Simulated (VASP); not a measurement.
# C₃H₄: relaxation of the atoms

C₃H₄, molecule in box, 7 atoms in the cell. PBE; PAW potentials C, H (PBE set).

## Input

INCAR:
```
SYSTEM = H4C3
GGA = PE
PREC = Accurate
ENCUT = 500
EDIFF = 1E-6
ISMEAR = 0
SIGMA = 0.02
LREAL = .False.
LASPH = .True.
ALGO = Normal
NELM = 100
IBRION = 2
NSW = 80
EDIFFG = -0.01
ISIF = 2
NCORE = 2
LWAVE = .False.
LCHARG = .False.
```

KPOINTS:
```
k-points
0
Gamma
  1 1 1
```

POSCAR:
```
H4C3
1.0
   11.0000000000      0.0000000000      0.0000000000
    0.0000000000     12.0000000000      0.0000000000
    0.0000000000      0.0000000000     10.0000000000
C H
3 4
Direct
    0.4452410000      0.5499710000      0.5008360000
    0.4404980000      0.4450160000      0.4995690000
    0.5536420000      0.4996130000      0.4982700000
    0.3982250000      0.6306330000      0.4992960000
    0.3916710000      0.3686300000      0.4978910000
    0.6071070000      0.5008020000      0.5920410000
    0.6095590000      0.4996660000      0.4075310000
```

Commands:
```
cat potpaw_PBE.64/C/POTCAR potpaw_PBE.64/H/POTCAR > POTCAR
mpirun -np 4 vasp_gam > vasp.out
```

## Result

- Ionic steps: 31
- SCF steps in all: 304

Ionic steps:

| Step | Energy (eV) | Largest force (eV/A) | SCF steps |
|---|---|---|---|
| 1 | -38.24331 | 8.4157 | 24 |
| 2 | -26.07729 | 56.8550 | 20 |
| 3 | -38.73600 | 3.6838 | 18 |
| 4 | -38.75983 | 2.7050 | 13 |
| 5 | -38.76037 | 2.5381 | 4 |
| 6 | -38.14793 | 12.2375 | 17 |
| 7 | -38.88338 | 1.3211 | 17 |
| 8 | -38.92763 | 1.5410 | 14 |
| 9 | -38.94268 | 0.8307 | 14 |
| 10 | -38.91290 | 2.4026 | 15 |
| 22 | -38.98227 | 0.1400 | 5 |
| 23 | -38.98265 | 0.1665 | 10 |
| 24 | -38.98320 | 0.1349 | 4 |
| 25 | -38.98369 | 0.0916 | 5 |
| 26 | -38.98382 | 0.0642 | 10 |
| 27 | -38.98382 | 0.0603 | 2 |
| 28 | -38.98387 | 0.0284 | 3 |
| 29 | -38.98387 | 0.0323 | 2 |
| 30 | -38.98389 | 0.0154 | 3 |
| 31 | -38.98390 | 0.0070 | 3 |

VASP 6.6.1 took 177 s on 4 cores (AMD EPYC 9R45 (Zen 5)), a shared host.
